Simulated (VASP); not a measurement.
# ZnS: NMR shieldings and orbital susceptibility

ZnS, F-43m (no. 216), 2 atoms in the cell. PBE, GIPAW shieldings; PAW potentials Zn, S (PBE set).

## Input

INCAR:
```
ALGO = Normal
EDIFF = 1E-9
ENCUT = 700
GGA = PE
ICHIBARE = 2
ISMEAR = 0
KPAR = 2
LASPH = T
LCHARG = F
LCHIMAG = T
LNMR_SYM_RED = T
LREAL = F
LWAVE = F
NELM = 120
NLSPLINE = T
PREC = Accurate
SIGMA = 0.01
```

KPOINTS:
```
Automatic mesh
0
Gamma
  12 12 12
  0 0 0
```

POSCAR:
```
ZnS
1.0
    0.0000000000      2.7020000000      2.7020000000
    2.7020000000      0.0000000000      2.7020000000
    2.7020000000      2.7020000000      0.0000000000
Zn S
1 1
Direct
    0.7500000000      0.7500000000      0.7500000000
    0.0000000000      0.0000000000      0.0000000000
```

Commands:
```
cat potpaw_PBE.64/Zn/POTCAR potpaw_PBE.64/S/POTCAR > POTCAR
mpirun -np 2 vasp_std > vasp.out
```

## Result

- Orbital susceptibility (1e-6 cm³ per mole of cells): -34.3

Absolute shieldings:

| Atoms | Isotropic (ppm) | Span (ppm) |
|---|---|---|
| Zn1 | 1246.8 | 0.0 |
| S1 | 632.4 | 0.0 |

Two forms of the response, pGv and vGv, give -34.3 and -31.1 x 10^-6 cm³/mol for the orbital susceptibility of the cell.

The shieldings include the G = 0 term, which follows from the susceptibility (pGv form unless LVGVAPPL = T).

Limits: The pGv and vGv forms of the susceptibility differ by more than 5 %, and the shieldings take over part of that uncertainty through the G = 0 term.

VASP 6.6.1 took 1190 s on 2 cores (AMD EPYC 9R45 (Zen 5)), a shared host.
